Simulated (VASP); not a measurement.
# Rh (Pm-3m) in VASP: further runs

One crystal, Rh, is run at these levels: PBE; tasks: single point.

All numbers are computed with VASP 6.6.1; they aren't measurements. Logs are shortened: lines on timing, memory, paths and dates and some standing lists are left out, and cuts for length are marked.

## Step 1: Starting point

It takes space group Pm-3m (No. 221, cubic). Conventional cell: a = 2.536 Å, b = 2.536 Å, c = 2.536 Å, α = 90.00°, β = 90.00°, γ = 90.00°. Rh (site symmetry m-3m) is surrounded by 6 Rh at 2.54 Å.

This isn't the form of Rh at room conditions, which is fcc.

## Step 2: Single point, PBE

INCAR

```
  ALGO = Normal
  EDIFF = 1E-6
  ENCUT = 520
  GGA = PE
  ISIF = 2
  ISMEAR = -1
  LASPH = True
  LCHARG = False
  LREAL = False
  LWAVE = False
  NBANDS = 14
  NELM = 60
  PREC = Accurate
  SIGMA = 0.08
```

KPOINTS

```
k-points
0
Gamma
  14 14 14
```

POSCAR

```
Rh
1.0
    2.5360633234      0.0000000000      0.0000000000
    0.0000000000      2.5360633234      0.0000000000
    0.0000000000      0.0000000000      2.5360633234
Rh
1
Direct
    0.0000000000      0.0000000000      0.0000000000
```

Potentials or basis: VASP PAW PBE potentials, release 64 (Rh_pv).

Launch:

```
> cat potpaw_PBE.64/Rh_pv/POTCAR > POTCAR
> mpirun -np 1 vasp_std > vasp.out
```

OUTCAR:

```text
EDIFF = 1E-6
   ENCUT = 520
   GGA = PE
   ISIF = 2
   ISMEAR = -1
   LASPH = True
   LREAL = False
   NELM = 60
   PREC = Accurate

 ion  position               nearest neighbor table
   1  0.000  0.000  0.000-

  LATTYP: Found a simple cubic cell.
 ALAT       =     2.5360633234

  Lattice vectors:

 A1 = (   2.5360633234,   0.0000000000,   0.0000000000)
 A2 = (   0.0000000000,   2.5360633234,   0.0000000000)
 A3 = (   0.0000000000,   0.0000000000,   2.5360633234)

Analysis of symmetry for initial positions (statically):
=====================================================================
 Subroutine PRICEL returns:
 Original cell was already a primitive cell.

 Routine SETGRP: Setting up the symmetry group for a
 simple cubic supercell.

 Subroutine GETGRP returns: Found 48 space group operations
 (whereof 48 operations were pure point group operations)
 out of a pool of 48 trial point group operations.

The static configuration has the point symmetry O_h .

Analysis of symmetry for dynamics (positions and initial velocities):
=====================================================================
 Subroutine PRICEL returns:
 Original cell was already a primitive cell.

 Routine SETGRP: Setting up the symmetry group for a
 simple cubic supercell.

 Subroutine GETGRP returns: Found 48 space group operations
 (whereof 48 operations were pure point group operations)
 out of a pool of 48 trial point group operations.

The dynamic configuration has the point symmetry O_h .

 Subroutine INISYM returns: Found 48 space group operations
 (whereof 48 operations are pure point group operations),
 and found     1 'primitive' translations

----------------------------------------------------------------------------------------

                                     Primitive cell

  volume of cell :      16.3110

  direct lattice vectors                    reciprocal lattice vectors
     2.536063323  0.000000000  0.000000000     0.394311921  0.000000000  0.000000000
     0.000000000  2.536063323  0.000000000     0.000000000  0.394311921  0.000000000
     0.000000000  0.000000000  2.536063323     0.000000000  0.000000000  0.394311921

  length of vectors
     2.536063323  2.536063323  2.536063323     0.394311921  0.394311921  0.394311921

  position of ions in fractional coordinates (direct lattice)
     0.000000000  0.000000000  0.000000000

  ion indices of the primitive-cell ions
   primitive index   ion index
                 1           1

----------------------------------------------------------------------------------------

 KPOINTS: k-points

Automatic generation of k-mesh.
 Grid dimensions read from file:
 generate k-points for:   14   14   14

 Generating k-lattice:

  Cartesian coordinates                     Fractional coordinates (reciprocal lattice)
     0.028165137  0.000000000  0.000000000     0.071428571  0.000000000  0.000000000
     0.000000000  0.028165137  0.000000000     0.000000000  0.071428571  0.000000000
     0.000000000  0.000000000  0.028165137     0.000000000  0.000000000  0.071428571

  Length of vectors
     0.028165137  0.028165137  0.028165137

  Shift w.r.t. Gamma in fractional coordinates (k-lattice)
     0.000000000  0.000000000  0.000000000

 Subroutine IBZKPT returns following result:
 ===========================================

 Found    120 irreducible k-points:

 Following reciprocal coordinates:
            Coordinates               Weight
  0.000000  0.000000  0.000000      1.000000
  0.071429  0.000000  0.000000      6.000000
  0.142857  0.000000  0.000000      6.000000
  0.214286  0.000000  0.000000      6.000000
  0.285714  0.000000  0.000000      6.000000
  0.357143  0.000000  0.000000      6.000000
[... 16 lines left out ...]
  0.285714  0.214286  0.000000     24.000000
  0.357143  0.214286  0.000000     24.000000
 [... further k-points ...]
   k-points           NKPTS =    120   k-points in BZ     NKDIM =    120   number of bands    NBANDS=     14
   number of dos      NEDOS =    301   number of ions     NIONS =      1
   total plane-waves  NPLWV =   8000
   dimension x,y,z NGX =    20 NGY =   20 NGZ =   20
   dimension x,y,z NGXF=    40 NGYF=   40 NGZF=   40
   ions per type =               1
   NGX,Y,Z   is equivalent  to a cutoff of  13.11, 13.11, 13.11 a.u.
   NGXF,Y,Z  is equivalent  to a cutoff of  26.22, 26.22, 26.22 a.u.
 SYSTEM =  unknown system
   PREC   = accura    normal or accurate (medium, high low for compatibility)
   ISTART =      0    job   : 0-new  1-cont  2-samecut
   ICHARG =      2    charge: 1-file 2-atom 10-const
   ISPIN  =      1    spin polarized calculation?
   LNONCOLLINEAR =      F non collinear calculations
   LSORBIT =      F    spin-orbit coupling
   LASPH  =      T    aspherical Exc in radial PAW
   ENCUT  =  520.0 eV  38.22 Ry    6.18 a.u.   4.72  4.72  4.72*2*pi/ulx,y,z
   NELM   =     60;   NELMIN=  2; NELMDL= -5     # of ELM steps
   EDIFF  = 0.1E-05   stopping-criterion for ELM
   LREAL  =      F    real-space projection
   EDIFFG = 0.1E-04   stopping-criterion for IOM
   NSW    =      0    number of steps for IOM
   IBRION =     -1    ionic relax: 0-MD 1-quasi-New 2-CG
   NFREE  =      0    steps in history (QN), initial steepest desc. (CG)
   ISIF   =      2    stress and relaxation
   ISYM   =      2    0-nonsym 1-usesym 2-fastsym
   POTIM  = 0.5000    time-step for ionic-motion
   TEBEG  =    0.0;   TEEND  =   0.0 temperature during run
   PSTRESS=    0.0 pullay stress
   NELECT =      15.0000    total number of electrons
   NUPDOWN=      -1.0000    fix difference up-down
   EMIN   =  10.00;   EMAX   =-10.00  energy-range for DOS
   EFERMI =   0.00;   METHOD = LEGACY
   ISMEAR =    -1;   SIGMA  =   0.08  broadening in eV -4-tet -1-fermi 0-gaus
   EFERMI_NEDOS =   21; number of points for ismear=-14 and -15
   IALGO  =     38    algorithm
   IMIX   =      4    mixing-type and parameters
     AMIX     =   0.40;   BMIX     =  1.00
     AMIX_MAG =   1.60;   BMIX_MAG =  1.00
  volume/ion in A,a.u.               =      16.31       110.07
  Fermi-wavevector in a.u.,A,eV,Ry     =   1.592008  3.008458 34.483809  2.534488
  Thomas-Fermi vector in A             =   2.690460
   LORBIT       =      0    0 simple, 1 ext, 2 COOP (PROOUT), +10 PAW based schemes
   GGA     = PE    functional components
   LHFCALC =     F    Hartree Fock is set to
   AEXX    =    0.0000 exact exchange contribution
   IVDW    =     0    specifies the selected vdW correction
   LEPSILON=     F    determine dielectric tensor
   LRPA    =     F    only Hartree local field effects (RPA)
 non-spin polarized calculation
  energy-cutoff  :      520.00
  volume of cell :       16.31
 maximum number of plane-waves:       461
 NGX is ok and might be reduce to    20
   NGX =  9   NGY =  9   NGZ =  9

 number of electron      15.0000000 magnetization

 Free energy of the ion-electron system (eV)
  ---------------------------------------------------
  ext. energy  EPLUGINS =         0.00000000
  ---------------------------------------------------
  free energy    TOTEN  =        -6.49053813 eV

  energy without entropy =       -6.45552637  energy(sigma->0) =       -6.47303225

 E-fermi :   9.1918     XC(G=0): -12.7994

 val. band max:        9.1916573368   @ k =   0.5000   0.0000   0.0000
 cond. band min:       9.2065774354   @ k =   0.3571   0.3571   0.1429
 fundamental gap:      0.0149200986
 Fermi energy:         9.1918108948

 k-point     1 :       0.0000    0.0000    0.0000
  band No.  band energies     occupation
      1     -36.8120      2.00000
      2     -36.8120      2.00000
      3     -36.8120      2.00000
      4       2.4642      2.00000
      5       4.1245      2.00000
      6       4.1245      2.00000
      7       9.9354      0.00018
      8       9.9354      0.00018
      9       9.9354      0.00018
     10      25.9845      0.00000
     11      25.9845      0.00000
     12      25.9845      0.00000
     13      30.3987      0.00000
     14      33.2276      0.00000

 k-point     2 :       0.0714    0.0000    0.0000
  band No.  band energies     occupation
      1     -36.8477      2.00000
      2     -36.8090      2.00000
      3     -36.8090      2.00000
      4       2.6099      2.00000
      5       4.1531      2.00000
      6       4.2581      2.00000
      7       9.8113      0.00087
      8       9.8113      0.00087
      9       9.9451      0.00016
     10      24.9824      0.00000
     11      26.2410      0.00000
     12      26.2410      0.00000
     13      30.4012      0.00000
     14      32.5851      0.00000

 k-point     3 :       0.1429    0.0000    0.0000
  band No.  band energies     occupation
      1     -36.9471      2.00000
      2     -36.8007      2.00000
      3     -36.8007      2.00000
      4       2.9971      2.00000
      5       4.2343      2.00000
      6       4.6822      2.00000
      7       9.4784      0.05409
      8       9.4784      0.05409
      9       9.9724      0.00012
     10      22.9689      0.00000
     11      26.9634      0.00000
     12      26.9634      0.00000
     13      30.4029      0.00000
     14      31.2337      0.00000
[... 324 lines left out ...]
 k-point    23 :       0.2857    0.2143    0.0000
  band No.  band energies     occupation
      1     -37.2149      2.00000
      2     -37.0457      2.00000
      3     -36.7524      2.00000
      4       4.5825      2.00000
      5       5.4792      2.00000
      6       6.5479      2.00000
      7       8.5926      1.99888
      8       8.6911      1.99618
      9       9.2284      0.77536
     10      19.9512      0.00000
     11      23.4424      0.00000
     12      29.3723      0.00000
     13      30.4103      0.00000
     14      31.3964      0.00000

 k-point    24 :       0.3571    0.2143    0.0000
  band No.  band energies     occupation
      1     -37.3506      2.00000
      2     -37.0317      2.00000
      3     -36.7405      2.00000
      4       4.8340      2.00000
      5       5.5064      2.00000
      6       6.7535      2.00000
      7       8.3270      1.99996
      8       9.2801      0.49834
      9       9.6596      0.00576
     10      17.9899      0.00000
     11      24.4320      0.00000
     12      28.6805      0.00000
     13      30.4093      0.00000
     14      32.2707      0.00000

 [... further k-points ...]
[... 5 lines left out ...]
  --------------------------------------------------------------------------------------
  -------------------------------------------------------------------------------------
  Total        0.0022358      0.0022358      0.0022358      0.0000000     -0.0000000      0.0000000
  in kB        0.2196122      0.2196122      0.2196122      0.0000000     -0.0000000      0.0000000
  external PRESSURE =       0.2196122 kB  Pullay stress =       0.0000000 kB

 VOLUME and BASIS-vectors are now :
 -----------------------------------------------------------------------------
  energy-cutoff  :      520.00
  volume of cell :       16.31
      direct lattice vectors                 reciprocal lattice vectors
     2.536063323  0.000000000  0.000000000     0.394311921  0.000000000  0.000000000
     0.000000000  2.536063323  0.000000000     0.000000000  0.394311921  0.000000000
     0.000000000  0.000000000  2.536063323     0.000000000  0.000000000  0.394311921

 POSITION                                       TOTAL-FORCE (eV/Angst)
 -----------------------------------------------------------------------------------
      0.00000      0.00000      0.00000         0.000000      0.000000      0.000000
 -----------------------------------------------------------------------------------
    total drift:                               -0.000000     -0.000000     -0.000000

  FREE ENERGIE OF THE ION-ELECTRON SYSTEM (eV)
  ---------------------------------------------------
  free  energy   TOTEN  =        -6.4905381286 eV

  energy  without entropy=       -6.4555263684  energy(sigma->0) =       -6.47303225
```

It took 9.9 s on 1 thread of AMD EPYC 9R45 (Zen 5), shared host; peak memory 0.11 GiB.

Results:

- Free energy: -6.4905 eV
- Pressure: 0.0 GPa
- Band gap on the k mesh: none (metal or under the smearing width)

## Step 3: Single point, PBE (volume scaled by 0.98)

INCAR

```
  PREC = Accurate
  ENCUT = 520
  EDIFF = 1E-7
  ISMEAR = -1
  SIGMA = 0.08
  LREAL = F
  LASPH = T
  NELM = 80
  ALGO = Normal
  ISIF = 2
  LWAVE = F
  LCHARG = F
  GGA = PE
  NBANDS = 14
```

KPOINTS

```
Automatic mesh
0
Gamma
  14 14 14
```

POSCAR

```
Rh
1.0
    2.5190422513      0.0000000000      0.0000000000
    0.0000000000      2.5190422513      0.0000000000
    0.0000000000      0.0000000000      2.5190422513
Rh
1
Direct
    0.0000000000      0.0000000000      0.0000000000
```

Potentials or basis: VASP PAW PBE potentials, release 64 (Rh_pv).

Launch:

```
> cat potpaw_PBE.64/Rh_pv/POTCAR > POTCAR
> mpirun -np 1 vasp_std > vasp.out
```

It took 11 s on 1 thread of AMD EPYC 9R45 (Zen 5), shared host; peak memory 0.1 GiB.

The run converged. Its results:

- Free energy: -6.4864 eV
- Pressure: 3.9 GPa
- Band gap on the k mesh: none (metal or under the smearing width)

Levels at points of the mesh, in eV from the Fermi level:
```csv
k point,band 3,band 4,band 5,band 6,band 7,band 8,band 9,band 10,band 11,band 12
"(0.00, 0.00, 0.00)",-46.03,-6.86,-5.22,-5.22,0.77,0.77,0.77,16.94,16.94,16.94
"(0.50, 0.00, 0.00)",-45.97,-4.58,-4.40,-1.39,-1.39,-0.05,0.98,6.30,17.55,21.17
"(0.50, 0.50, 0.00)",-45.91,-5.70,-3.71,-0.97,-0.97,2.36,5.68,5.68,13.36,13.82
"(0.50, 0.50, 0.50)",-46.60,-4.54,-4.54,-4.54,2.50,2.50,10.15,12.23,12.23,12.23
```
